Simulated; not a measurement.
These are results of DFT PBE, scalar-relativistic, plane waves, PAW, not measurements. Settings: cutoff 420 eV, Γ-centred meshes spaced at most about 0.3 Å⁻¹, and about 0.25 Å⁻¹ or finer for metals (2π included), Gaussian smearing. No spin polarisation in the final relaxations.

Temperature and zero-point effects are left out.

Compare these two cells of B, each relaxed at this level.

1.

```xyz
2
Lattice="3.0111 0.0000 0.0000 -1.5055 2.6077 0.0000 0.0000 0.0000 1.9357" Properties=species:S:1:pos:R:3 pbc="T T T"
B     0.0000    1.7385    0.9679
B     1.5055    0.8692    0.9679
```

2.

```xyz
4
Lattice="-1.5471 2.5382 2.3024 1.5471 -2.5382 2.3024 1.5471 2.5382 -2.3024" Properties=species:S:1:pos:R:3 pbc="T T T"
B     0.0000    2.8137    1.4620
B     1.5471    2.2627   -0.8403
B     1.5471   -0.2755    0.8403
B     0.0000    0.2755    3.1427
```

**Question.** Which is lower in energy, and by how much?

**Answer.** Cell 1 is lower, by 110 meV/atom. Cell 1 has space group P6/mmm (No. 191), 7.6 Å³/atom and no gap on its mesh; cell 2 has space group Imma (No. 74), 9.0 Å³/atom and no gap. Counting all near atoms (those within 1.25 times the shortest such distance or 1.15 times the sum of covalent radii; a plus sign parts nearer from farther groups), cell 1 has B 3+2 and cell 2 has B 3+1. The denser one is the lower, and pressure would at first widen the difference. In cell 1, around B lie 3 B at 1.74 Å and 2 B at 1.94 Å. In cell 2, B is surrounded by 2 B at 1.67 Å, 1 B at 1.77 Å and 1 B at 1.99 Å. Both come from invented guesses. A third cell relaxed alike, in Cmce, lies 0.40 eV/atom below the lower of the two; the P6/mmm cell fell into it when its atoms were moved at random. The part of the Crystallography Open Database at hand lists B in space groups No. 58, 134, 166; no cell shown has one of them.

Cells relaxed within their symmetry can be saddle points; a later kick test found a lower structure for B P6/mmm.

Timing: 3 of the runs behind this (PBE cell relaxation; inputs of 2 to 4 atoms) needed 42 s to 16 min of wall time each, on one thread of Arm Neoverse N1 or Arm Neoverse V2. Launch command: `dft run input.yaml --threads 1 --pin off --max-ram 2560MiB --backend cpu --events-out ev --progress --plain --runs-dir out`. The hosts were shared, and the program was a development build.
